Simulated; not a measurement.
SnS2 (1T monolayer), relaxed with r2SCAN: 4 runs in a plane-wave code, each a calculation of independent-particle optics. The sheet's in-plane cell has a = 3.671 Å, b = 3.671 Å (γ = 120.0°), and its outermost atoms lie 2.92 Å apart along the normal. Sn is surrounded by 6 S at 2.57 Å; S is surrounded by 3 Sn at 2.57 Å. All values are calculated for a non-magnetic cell, which may be hypothetical.

```xyz
3
Lattice="3.6706 0.0000 0.0000 -1.8353 3.1788 0.0000 0.0000 0.0000 29.6879" Properties=species:S:1:pos:R:3 pbc="T T F"
Sn    0.0000    0.0000    9.0000
S     0.0000    2.1192   10.4617
S     1.8353    1.0596    7.5383
```
Two periodic directions, a and b.

On meshes this coarse, single peaks can be features of the mesh. No local fields, no excitons; the zone sum runs over the cells of the mesh, and ε∞ includes the bands left out of the spectrum. Up to four peaks are listed, those above 15 % of the tallest and inside the complete range; the four can differ from row to row. Rows marked drawn have settings drawn at random (some not listed).

```tsv
functional	k mesh	broadening (eV)	scissors (eV)	range (eV)	settings	direct gap on the mesh before scissors (eV)	ε∞ xx	ε∞ yy	ε∞ zz	complete up to (eV)	tallest peaks of mean ε₂ (eV)
r2SCAN	6×6×1	0.1	0.00	0–13	chosen	2.21	2.31	2.31	1.98	13.0	4.50 5.70 7.05 7.30
PBE	6×6×1	0.1	0.86 (to HSE06)	0–13	chosen	1.88	2.30	2.30	1.97	13.0	4.95 6.00 6.75 7.40
LDA	6×6×1	0.05	0.60	0–20	drawn	1.70	2.46	2.46	2.04	20.0	4.60 5.60 6.40 7.00
```

Q: Estimate from these rows what the further settings give.

| functional | k mesh | broadening (eV) | scissors (eV) | range (eV) | settings |
| --- | --- | --- | --- | --- | --- |
| PBE | 6×6×1 | 0.1 | 0.00 | 0–13 | chosen |

A:
```csv
functional,k mesh,broadening (eV),scissors (eV),range (eV),settings,direct gap on the mesh before scissors (eV),ε∞ xx,ε∞ yy,ε∞ zz,complete up to (eV),tallest peaks of mean ε₂ (eV)
PBE,6×6×1,0.1,0.00,0–13,chosen,1.88,2.52,2.52,2.10,13.0,4.10 5.15 5.90 6.50
```

A sheet's ε refers to the whole height of the cell: ε − 1 falls as one over that height, zz lacks the depolarisation, and means are over the plane.

The fundamental gap is indirect (1.64 eV with PBE on 6×6×1); the table holds the direct one.

No spin-orbit coupling is included; it can move band edges with weight on the heavy atoms by tenths of an eV.

Time and hardware: 4 timed runs behind this (inputs of 3 atoms) took 9.3 to 25 s of wall time each, on 4 threads of Arm Neoverse V1. Launch command: `dft run input.yaml --threads 4 --pin off --max-ram 5529MiB --backend cpu --events-out ev --progress --plain --runs-dir out`. The hosts were shared, and the program was a development build.
